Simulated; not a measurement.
An input:

```yaml
crystal:
  lattice:
    - [-3.3492146085, 3.3529780135, 1.3142963322]
    - [3.3529780135, -3.3492146085, 1.3142963322]
    - [1.8326442906, 1.8326442906, -1.3074036491]
  atoms:
    - { symbol: Nb, position: [0.0001219694, 0.9998780306, 1.0] }
    - { symbol: Nb, position: [0.7498780306, 0.2501219694, 0.5] }
hamiltonian:
  xc: r2scan
  pseudopotentials:
    kind: paw
    paw:
      Nb: "pseudopotentials/Nb.paw"
basis:
  ecutwfc: 500
  fft_grid_basis: typed
kpoints:
  mp_grid: { grid: [15, 15, 13], shift: [0, 0, 0] }
magnetization:
  spin_polarized: false
scf:
  occupations: { method: fermi_dirac, width: 0.1 }
  lower_state_search: "off"
output:
  stress: true
  write_density: true
  write_potential: true
  elf: true
  volumetric_format: npy
```

and its output:

```
Engine: dft, x86_64-unknown-linux-gnu
Pseudopotentials: kind: paw
Pseudopotential: Nb, paw, valence charge 13, recommended cutoff 500 eV (meta_gga) 
Functional definition: r2SCAN
  parameter k0 = 0.174
  parameter k1 = 0.065
  parameter a1 = 4.9479
  exchange = r2scan_x(k0 = k0, k1 = k1, a1 = a1)
  correlation = r2scan_c
Crystal: 2 atoms, lattice volume = 32.319 Å³
Basis set: ecut = 500 eV, 821 PW (Γ), exchange–correlation on 144×144×96 points (64 copies of the dense FFT grid, shifted against one another)
Bands: 17, of which v1, the nominal top of the filled ones, is band 13 counted from 1 (12 counted from 0)
Symmetry: 4 space group operations
Space group: C2/c (ITA 15), of the structure as read, at distance tolerance 3.2e-5 Å
k-points: 784 of 2925
Non-local potential: Nb, projectors of the file, l = 0: 3, l = 1: 2, l = 2: 2, l = 3: 1
PAW form: soft (Blöchl's): semilocal exchange-correlation on the pseudo side does not see the compensation charge
PAW frozen core: Nb, regenerated for the run's functional (the file was generated under x = pbe(κ = 0.804, μ = 0.2195149727645171), c = pbe(β = 0.06672455060314922))
PAW one-centre angular grid: Nb, 590 points (default); XC on 160 Gauss nodes
Initial density: superposition of atomic densities (neutral atoms: chi_scale 0, normalization atom), corrected by the library's trained network
Initial wavefunctions: pseudopotential atomic-orbital guess
Functional: x = r2scan, c = r2scan; τ floored in thin density (d = 2e-4 eV/Å³)
SCF iter   1: F=-9126.659818 eV  HF=-9126.652516 eV  |F-HF|=7.30e-3  |Δ(HF+E_count)|=         —  Δρ=1.01e-2  dr2=1.76e-2  dr2_τ=3.25e-2  ethr=1.77e-3  ⟨swp⟩=5.1  Hψ=66777  notcnv=0
SCF iter   2: F=-9126.663968 eV  HF=-9126.664541 eV  |F-HF|=5.72e-4  |Δ(HF+E_count)|=   1.20e-2  Δρ=5.82e-3  dr2=5.13e-3  dr2_τ=3.47e-4  ethr=6.75e-5  ⟨swp⟩=2.2  Hψ=31402  notcnv=0
SCF iter   3: F=-9126.665156 eV  HF=-9126.665140 eV  |F-HF|=1.62e-5  |Δ(HF+E_count)|=   5.99e-4  Δρ=4.23e-4  dr2=3.81e-5  dr2_τ=3.76e-6  ethr=1.97e-5  ⟨swp⟩=2.0  Hψ=24808  notcnv=0
SCF iter   4: F=-9126.665155 eV  HF=-9126.665168 eV  |F-HF|=1.31e-5  |Δ(HF+E_count)|=   2.82e-5  Δρ=1.46e-4  dr2=1.63e-5  dr2_τ=1.00e-6  ethr=1.47e-7  ⟨swp⟩=2.0  Hψ=23742  notcnv=0
SCF iter   5: F=-9126.665155 eV  HF=-9126.665167 eV  |F-HF|=1.19e-5  |Δ(HF+E_count)|=   4.73e-7  Δρ=1.03e-4  dr2=1.38e-5  dr2_τ=3.16e-7  ethr=6.26e-8  ⟨swp⟩=2.2  Hψ=21215  notcnv=0
SCF iter   6: F=-9126.665164 eV  HF=-9126.665164 eV  |F-HF|=7.50e-7  |Δ(HF+E_count)|=   2.98e-6  Δρ=3.41e-5  dr2=1.02e-6  dr2_τ=8.10e-9  ethr=5.32e-8  ⟨swp⟩=2.0  Hψ=17187  notcnv=0
SCF iter   7: F=-9126.665164 eV  HF=-9126.665164 eV  |F-HF|=2.31e-8  |Δ(HF+E_count)|=   1.19e-7  Δρ=6.19e-6  dr2=3.32e-8  dr2_τ=4.70e-10  ethr=3.85e-10  ⟨swp⟩=6.5  Hψ=82922  notcnv=0
SCF 1 converged in 7 iterations: F = -9126.665164 eV  dr2 = 3.32e-8
SCF converged after 7 iterations
Free energy (F): -9126.665164 eV
Harris-Foulkes:  -9126.665164 eV  (|F-HF|=2.31e-8)
Internal energy: -9126.604059 eV  (E = F + TS)
E sigma→0 (E₀):  -9126.634612 eV
Entropy (-TS):   -0.061105 eV (-30.553 meV/atom)
Fermi energy:    20.355023 eV
--- Per-component energies (eV) ---
  E_band       = -94.982353
  E_kinetic    = 799.439752
  E_local      = -1264.329390  (includes V_loc(G=0)·N_el)
  E_nonlocal   = 240.959012
  E_hartree    = 398.000269
  E_xc         = -342.918479
  E_vxc        = -478.992528  (∫ρ·V_xc dr)
  E_paw        = -6181.667128  (= ΣΔE_a)
  E_vpaw       = -218.273203  (= ΣTr[D̂ρ^β])
  E_aug_tail   = 0.000008  (compensation charges beyond the density's cutoff)
  E_vtau       = 30.214400  (kinetic-family band-sum trace: ∫τ·v_τ [+ j·A + Jᵃ·Aᵃ] dr)
  E_ewald      = -2775.703241
  E_core_change = -0.384861  (= ΣΔE_core)
  E_smearing   = -0.061105  (= −TS)
  E_closure    = 0.000000  (closes the sum)
  Σ components = -9126.665164   (vs F -9126.665164, Δ=0.00e0)
--- Stress (GPa, compression-positive) ---
       27.003405       0.389849      -0.096997
        0.389849      27.003405      -0.096997
       -0.096997      -0.096997      28.623884
  P = ⅓ Tr σ = 27.5436 GPa (275.436 kbar)
--- Band table (eV; the first three rows and the last of 784) ---
  k-point 0: bands = ["-35.9874", "-35.6335", "-12.2441", "-10.6612", "-10.3082", "-10.3033", "-9.9902", "-9.9849", "13.7327", "15.9116", "19.0622", "19.2490", "21.2042", "21.5333", "22.0290", "22.6261", "22.8034"]
  k-point 1: bands = ["-35.9715", "-35.6274", "-12.2090", "-10.7384", "-10.3970", "-10.3276", "-9.9963", "-9.9960", "13.9551", "16.1491", "18.9840", "19.0839", "21.2619", "21.2797", "21.6548", "22.7970", "22.8756"]
  k-point 2: bands = ["-35.9266", "-35.6113", "-12.1068", "-10.9476", "-10.6394", "-10.3975", "-10.0273", "-10.0144", "14.5743", "16.7971", "18.6866", "18.7393", "20.5870", "20.7661", "21.6153", "23.2947", "23.3172"]
  k-point 783: bands = ["-35.6199", "-35.6153", "-12.1547", "-12.1461", "-10.7484", "-10.7269", "-10.1927", "-10.1917", "15.7367", "15.7650", "17.5120", "17.5165", "22.6444", "22.6724", "24.0609", "24.0791", "26.3983"]
```

Command:

```sh
dft run input.yaml --threads 1 --pin off --max-ram 3584MiB --backend cpu --events-out ev --progress --plain --runs-dir out
```

On 1 thread of Intel(R) Xeon(R) Platinum 8259CL CPU @ 2.50GHz (Skylake/Cascade Lake) (shared host) this took about 100 s of wall time and 100 s of CPU time.
